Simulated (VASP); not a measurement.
# Zn (Im-3m) in VASP: electric field gradients with PBE

Aim: the electric field gradients of Zn with PBE.

Program: VASP 6.6.1. These are calculated values, not measurements. Logs are shortened: lines on timing, memory, paths and dates and some standing lists are left out, and cuts for length are marked.

### 1 The undisturbed crystal

It takes space group Im-3m (No. 229, cubic). Conventional cell: a = 3.133 Å, b = 3.133 Å, c = 3.133 Å, α = 90.00°, β = 90.00°, γ = 90.00°. Zn (site symmetry m-3m) has 8 Zn at 2.71 Å as nearest neighbours.

This isn't the form of Zn at room conditions, which is hcp.

### 2 Electric field gradients, PBE (volume scaled by 1.06, crystal datasets)

INCAR

```
PREC = Accurate ; ENCUT = 520
EDIFF = 1E-8 ; ISMEAR = -1
SIGMA = 0.05 ; LREAL = F
LASPH = T ; NELM = 80
ALGO = Normal ; ISIF = 2
LWAVE = F ; LCHARG = F
GGA = PE ; LEFG = T
NBANDS = 12
```

KPOINTS

```
regular mesh
0
Gamma
  17 17 17
```

POSCAR

```
Zn
1.0
   -1.5971151817      1.5971151817      1.5971151817
    1.5971151817     -1.5971151817      1.5971151817
    1.5971151817      1.5971151817     -1.5971151817
Zn
1
Direct
    0.0000000000      0.0000000000      0.0000000000
```

Potentials or basis: VASP PAW PBE potentials, release 64 (Zn).

On the command line:

```console
$ cat potpaw_PBE.64/Zn/POTCAR > POTCAR
$ mpirun -np 1 vasp_std > vasp.out
```

OUTCAR:

```text
PREC = Accurate
   ENCUT = 520
   EDIFF = 1E-8
   ISMEAR = -1
   LREAL = F
   LASPH = T
   NELM = 80
   ISIF = 2
   GGA = PE

 ion  position               nearest neighbor table
   1  0.000  0.000  0.000-

  LATTYP: Found a body centered cubic cell.
 ALAT       =     3.1942303634

  Lattice vectors:

 A1 = (  -1.5971151817,   1.5971151817,   1.5971151817)
 A2 = (   1.5971151817,  -1.5971151817,   1.5971151817)
 A3 = (   1.5971151817,   1.5971151817,  -1.5971151817)

Analysis of symmetry for initial positions (statically):
=====================================================================
 Subroutine PRICEL returns:
 Original cell was already a primitive cell.

 Routine SETGRP: Setting up the symmetry group for a
 body centered cubic supercell.

 Subroutine GETGRP returns: Found 48 space group operations
 (whereof 48 operations were pure point group operations)
 out of a pool of 48 trial point group operations.

The static configuration has the point symmetry O_h .

Analysis of symmetry for dynamics (positions and initial velocities):
=====================================================================
 Subroutine PRICEL returns:
 Original cell was already a primitive cell.

 Routine SETGRP: Setting up the symmetry group for a
 body centered cubic supercell.

 Subroutine GETGRP returns: Found 48 space group operations
 (whereof 48 operations were pure point group operations)
 out of a pool of 48 trial point group operations.

The dynamic configuration has the point symmetry O_h .

 Subroutine INISYM returns: Found 48 space group operations
 (whereof 48 operations are pure point group operations),
 and found     1 'primitive' translations

----------------------------------------------------------------------------------------

                                     Primitive cell

  volume of cell :      16.2955

  direct lattice vectors                    reciprocal lattice vectors
    -1.597115182  1.597115182  1.597115182     0.000000000  0.313064459  0.313064459
     1.597115182 -1.597115182  1.597115182     0.313064459  0.000000000  0.313064459
     1.597115182  1.597115182 -1.597115182     0.313064459  0.313064459  0.000000000

  length of vectors
     2.766284640  2.766284640  2.766284640     0.442740004  0.442740004  0.442740004

  position of ions in fractional coordinates (direct lattice)
     0.000000000  0.000000000  0.000000000

  ion indices of the primitive-cell ions
   primitive index   ion index
                 1           1

----------------------------------------------------------------------------------------

 KPOINTS: regular mesh

Automatic generation of k-mesh.
 Grid dimensions read from file:
 generate k-points for:   17   17   17

 Generating k-lattice:

  Cartesian coordinates                     Fractional coordinates (reciprocal lattice)
     0.000000000  0.018415556  0.018415556     0.058823529  0.000000000  0.000000000
     0.018415556  0.000000000  0.018415556     0.000000000  0.058823529  0.000000000
     0.018415556  0.018415556  0.000000000     0.000000000  0.000000000  0.058823529

  Length of vectors
     0.026043530  0.026043530  0.026043530

  Shift w.r.t. Gamma in fractional coordinates (k-lattice)
     0.000000000  0.000000000  0.000000000

 Subroutine IBZKPT returns following result:
 ===========================================

 Found    165 irreducible k-points:

 Following reciprocal coordinates:
            Coordinates               Weight
  0.000000  0.000000  0.000000      1.000000
  0.058824  0.000000  0.000000     12.000000
  0.117647  0.000000  0.000000     12.000000
  0.176471  0.000000  0.000000     12.000000
  0.235294  0.000000  0.000000     12.000000
  0.294118  0.000000  0.000000     12.000000
[... 16 lines left out ...]
  0.411765  0.117647 -0.000000     48.000000
  0.176471  0.176471  0.000000     24.000000
 [... further k-points ...]
   k-points           NKPTS =    165   k-points in BZ     NKDIM =    165   number of bands    NBANDS=     12
   number of dos      NEDOS =    301   number of ions     NIONS =      1
   total plane-waves  NPLWV =  13824
   dimension x,y,z NGX =    24 NGY =   24 NGZ =   24
   dimension x,y,z NGXF=    48 NGYF=   48 NGZF=   48
   ions per type =               1
   NGX,Y,Z   is equivalent  to a cutoff of  14.42, 14.42, 14.42 a.u.
   NGXF,Y,Z  is equivalent  to a cutoff of  28.85, 28.85, 28.85 a.u.
 SYSTEM =  unknown system
   PREC   = accura    normal or accurate (medium, high low for compatibility)
   ISTART =      0    job   : 0-new  1-cont  2-samecut
   ICHARG =      2    charge: 1-file 2-atom 10-const
   ISPIN  =      1    spin polarized calculation?
   LNONCOLLINEAR =      F non collinear calculations
   LSORBIT =      F    spin-orbit coupling
   LASPH  =      T    aspherical Exc in radial PAW
   ENCUT  =  520.0 eV  38.22 Ry    6.18 a.u.   5.14  5.14  5.14*2*pi/ulx,y,z
   NELM   =     80;   NELMIN=  2; NELMDL= -5     # of ELM steps
   EDIFF  = 0.1E-07   stopping-criterion for ELM
   LREAL  =      F    real-space projection
   EDIFFG = 0.1E-06   stopping-criterion for IOM
   NSW    =      0    number of steps for IOM
   IBRION =     -1    ionic relax: 0-MD 1-quasi-New 2-CG
   NFREE  =      0    steps in history (QN), initial steepest desc. (CG)
   ISIF   =      2    stress and relaxation
   ISYM   =      2    0-nonsym 1-usesym 2-fastsym
   POTIM  = 0.5000    time-step for ionic-motion
   TEBEG  =    0.0;   TEEND  =   0.0 temperature during run
   PSTRESS=    0.0 pullay stress
   NELECT =      12.0000    total number of electrons
   NUPDOWN=      -1.0000    fix difference up-down
   EMIN   =  10.00;   EMAX   =-10.00  energy-range for DOS
   EFERMI =   0.00;   METHOD = LEGACY
   ISMEAR =    -1;   SIGMA  =   0.05  broadening in eV -4-tet -1-fermi 0-gaus
   EFERMI_NEDOS =   21; number of points for ismear=-14 and -15
   IALGO  =     38    algorithm
   IMIX   =      4    mixing-type and parameters
     AMIX     =   0.40;   BMIX     =  1.00
     AMIX_MAG =   1.60;   BMIX_MAG =  1.00
  volume/ion in A,a.u.               =      16.30       109.97
  Fermi-wavevector in a.u.,A,eV,Ry     =   1.478356  2.793688 29.736026  2.185536
  Thomas-Fermi vector in A             =   2.592647
   LORBIT       =      0    0 simple, 1 ext, 2 COOP (PROOUT), +10 PAW based schemes
   GGA     = PE    functional components
   LHFCALC =     F    Hartree Fock is set to
   AEXX    =    0.0000 exact exchange contribution
   IVDW    =     0    specifies the selected vdW correction
   LEPSILON=     F    determine dielectric tensor
   LRPA    =     F    only Hartree local field effects (RPA)
 non-spin polarized calculation
  energy-cutoff  :      520.00
  volume of cell :       16.30
 maximum number of plane-waves:       456
 NGX is ok and might be reduce to    24
   NGX = 11   NGY = 11   NGZ = 11

 number of electron      12.0000012 magnetization

 Free energy of the ion-electron system (eV)
  ---------------------------------------------------
  ext. energy  EPLUGINS =         0.00000000
  ---------------------------------------------------
  free energy    TOTEN  =        -1.01717061 eV

  energy without entropy =       -1.01473086  energy(sigma->0) =       -1.01595074

 E-fermi :   2.6683     XC(G=0): -11.2092

 val. band max:        2.6387181814   @ k =  -0.4118  -0.4706   0.0588
 cond. band min:       2.7384370009   @ k =   0.3529   0.2353   0.0588
 fundamental gap:      0.0997188196
 Fermi energy:         2.6682872956

 k-point     1 :       0.0000    0.0000    0.0000
  band No.  band energies     occupation
      1      -7.2004      2.00000
      2      -4.8963      2.00000
      3      -4.8963      2.00000
      4      -4.8963      2.00000
      5      -4.4452      2.00000
      6      -4.4452      2.00000
      7      20.8233      0.00000
      8      20.8233      0.00000
      9      20.8234      0.00000
     10      22.9684      0.00000
     11      22.9684      0.00000
     12      22.9684      0.00000
[... 331 lines left out ...]
 k-point    24 :       0.1765    0.1765    0.0000
  band No.  band energies     occupation
      1      -5.2761      2.00000
      2      -4.9758      2.00000
      3      -4.8565      2.00000
      4      -4.5350      2.00000
      5      -4.4147      2.00000
      6      -3.6590      2.00000
      7      10.1902      0.00000
      8      10.7099      0.00000
      9      15.3160      0.00000
     10      21.0613      0.00000
     11      21.5684      0.00000
     12      25.3653      0.00000

 [... further k-points ...]

------------------------ aborting loop because EDIFF is reached ----------------------------------------

  FORCE on cell =-STRESS in cart. coord.  units (eV):
  Direction    XX          YY          ZZ          XY          YZ          ZX
  --------------------------------------------------------------------------------------
  -------------------------------------------------------------------------------------
  Total       -0.3071798     -0.3071798     -0.3071798      0.0000000     -0.0000000     -0.0000000
  in kB      -30.2019207    -30.2019207    -30.2019207      0.0000000     -0.0000000     -0.0000000
  external PRESSURE =     -30.2019207 kB  Pullay stress =       0.0000000 kB

 VOLUME and BASIS-vectors are now :
 -----------------------------------------------------------------------------
  energy-cutoff  :      520.00
  volume of cell :       16.30
      direct lattice vectors                 reciprocal lattice vectors
    -1.597115182  1.597115182  1.597115182     0.000000000  0.313064459  0.313064459
     1.597115182 -1.597115182  1.597115182     0.313064459  0.000000000  0.313064459
     1.597115182  1.597115182 -1.597115182     0.313064459  0.313064459  0.000000000

 POSITION                                       TOTAL-FORCE (eV/Angst)
 -----------------------------------------------------------------------------------
      0.00000      0.00000      0.00000         0.000000      0.000000     -0.000000
 -----------------------------------------------------------------------------------
    total drift:                                0.000000      0.000000     -0.000000

  FREE ENERGIE OF THE ION-ELECTRON SYSTEM (eV)
  ---------------------------------------------------
  free  energy   TOTEN  =        -1.0171706091 eV

  energy  without entropy=       -1.0147308637  energy(sigma->0) =       -1.01595074

 Electric field gradients (V/A^2)
---------------------------------------------------------------------
 ion       V_xx      V_yy      V_zz      V_xy      V_xz      V_yz
---------------------------------------------------------------------
   1      -0.000     0.000     0.000    -0.003    -0.003    -0.003
---------------------------------------------------------------------

 Electric field gradients after diagonalization (V/A^2)
 (convention: |V_zz| > |V_xx| > |V_yy|)
----------------------------------------------------------------------
 ion       V_xx      V_yy      V_zz     asymmetry (V_yy - V_xx)/ V_zz
----------------------------------------------------------------------
   1       0.003     0.003    -0.005       0.000
----------------------------------------------------------------------

           NMR quadrupolar parameters

 Cq : quadrupolar parameter    Cq=e*Q*V_zz/h
 eta: asymmetry parameters     (V_yy - V_xx)/ V_zz
 Q  : nuclear electric quadrupole moment in mb (millibarn)
----------------------------------------------------------------------
 ion       Cq(MHz)       eta       Q (mb)
----------------------------------------------------------------------
   1      -0.000       0.000       1.000
----------------------------------------------------------------------
```

It took 29 s on 1 thread of Intel Xeon Platinum 8488C (Sapphire Rapids), shared host; peak memory 0.15 GiB.

Results:

```
Free energy            : -1.0172 eV
Pressure               : -3.0 GPa
Band gap on the k mesh : none (metal or under the smearing width)
```

Levels at points of the mesh, in eV from the Fermi level:
```tsv
k point	band 4	band 5	band 6	band 7	band 8	band 9
(0.00, 0.00, 0.00)	-7.56	-7.11	-7.11	18.16	18.16	18.16
```

Electric field gradients, principal values (V/Å²):
```
atom    Vxx    Vyy     Vzz
1 Zn  0.003  0.003  -0.005
```
